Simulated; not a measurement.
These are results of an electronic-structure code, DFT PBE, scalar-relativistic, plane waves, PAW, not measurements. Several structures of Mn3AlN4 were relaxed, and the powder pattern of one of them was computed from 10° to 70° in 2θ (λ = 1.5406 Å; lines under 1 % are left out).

Cu Kα1 powder pattern (kinematic, no thermal factors).
```
2θ (°)  relative intensity
 10.75                  30
 21.60                   4
 30.84                   4
 32.75                   4
 37.96                 100
 44.02                  47
 44.17                  95
 45.52                   6
 45.60                   3
 49.68                   2
 54.71                   1
 55.87                   1
 64.13                  52
 64.24                  26
```

Question: Which structure gives it?
A.

Space group P-43m (No. 215). a = 4.298 Å, b = 4.298 Å, c = 4.298 Å, α = 90.00°, β = 90.00°, γ = 90.00°
```json
{"atom": "Mn", "site": "3d", "symmetry": "-42.m", "x": "0.0000", "y": "0.0000", "z": "0.5000"}
{"atom": "Al", "site": "1b", "symmetry": "-43m", "x": "0.5000", "y": "0.5000", "z": "0.5000"}
{"atom": "N", "site": "4e", "symmetry": ".3m", "x": "0.7563", "y": "0.7563", "z": "0.2437"}
```

B.

Space group P4/mmm (No. 123). a = 2.897 Å, b = 2.897 Å, c = 8.221 Å, α = 90.00°, β = 90.00°, γ = 90.00°
```csv
atom,site,symmetry,x,y,z
Al,1a,4/mmm,0.0000,0.0000,0.0000
Mn,2h,4mm,0.5000,0.5000,0.7419
Mn,1b,4/mmm,0.0000,0.0000,0.5000
N,2g,4mm,0.0000,0.0000,0.2469
N,1c,4/mmm,0.5000,0.5000,0.0000
N,1d,4/mmm,0.5000,0.5000,0.5000
```

C.

Space group I-42m (No. 121). a = 4.306 Å, b = 4.306 Å, c = 8.580 Å, α = 90.00°, β = 90.00°, γ = 90.00°
```json
{"atom": "Mn", "site": "4d", "symmetry": "-4..", "x": "0.5000", "y": "0.0000", "z": "0.2500"}
{"atom": "Mn", "site": "2b", "symmetry": "-42m", "x": "0.5000", "y": "0.5000", "z": "0.0000"}
{"atom": "Al", "site": "2a", "symmetry": "-42m", "x": "0.0000", "y": "0.0000", "z": "0.0000"}
{"atom": "N", "site": "8i", "symmetry": "..m", "x": "0.7455", "y": "0.2545", "z": "0.1277"}
```

Answer: B. Its strongest line, at 2θ = 37.96°, has d = λ/(2 sin θ) = 2.368 Å and is the (1 0 2) reflection of the conventional P4/mmm cell with a = 2.897 Å, c = 8.221 Å. The others have their strongest lines at 36.2° (A); 36.1° (C).

The cells needn't be stable.
